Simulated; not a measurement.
# PdS₂ (CdI2-type structure)

Level of theory: DFT, PBEsol, scalar-relativistic, no spin polarisation; plane waves to 420 eV with PAW datasets, Γ-centred 10×10×8 mesh, 0.05 eV Gaussian smearing; PAW files: the program's generated set soft_2.

```xyz
3
Lattice="3.5680 0.0000 0.0000 -1.7840 3.0900 0.0000 0.0000 0.0000 4.4740" Properties=species:S:1:pos:R:3 pbc="T T T"
Pd    0.0000    0.0000    0.0000
S     0.0000    2.0600    1.2062
S     1.7840    1.0300    3.2678
```

This is a trial structure; measured cells of the compound in the Crystallography Open Database are in space group Pbca.

The run above is the reference. The same cell was run again with other input settings; several of them aren't fit for production, so the rows show the settings' effect and aren't properties of the material.

| keys changed | outcome | ΔE (meV/atom) | P (GPa) | gap on the mesh (eV) | cell moment (μB) | largest force component (eV/Å) | SCF iterations | rough core-seconds | new warnings |
| --- | --- | --- | --- | --- | --- | --- | --- | --- | --- |
| none (reference) | converged | 0.0 | 0.0 | metal | – | 0.001 | – | – | – |
| scf.initial_density.chi_scale: 0.1; hamiltonian.pseudopotentials: {"kind": "paw", "source": "jth"} | refused | – | – | – | – | – | 0 | 0.1 | – |
| kpoints.mp_grid.grid: [10, 10, 8] → [5, 5, 4] | converged | -1.5 | 0.1 | metal | – | 0.078 | 6 | 1.4 | – |

ΔE is the energy with the smearing extrapolated to zero. It is left out where the change alters the Hamiltonian or the spin treatment. The varied runs start from atomic densities (corrected by the program's trained start where that serves), with the default search for lower states unless a row changes it.

- Message for «scf.initial_density.chi_scale: 0.1; hamiltonian.pseudopotentials: {"kind": "paw", "source": "jth"}»: inconsistent input (hamiltonian.pseudopotentials.source, hamiltonian.xc, hamiltonian.pseudopotentials.xc_functional): this build's library has no table of `source: jth` for `kind: paw` and the PBEsol files: it has one for `kind: paw` and the PBE files, or for `kind: paw` and the LDA files. Leave `source` out

Problem. What happens with these changes: kpoints.mp_grid.grid: [10, 10, 8] → [15, 15, 12]?

Solution. outcome converged, ΔE (meV/atom) 0.0, P (GPa) 0.0, gap on the mesh (eV) metal, largest force component (eV/Å) 0.032, SCF iterations 7, rough core-seconds 15.

1 further run (cut off, refused for memory, with changed atoms or starts, or in doubt) is left out.
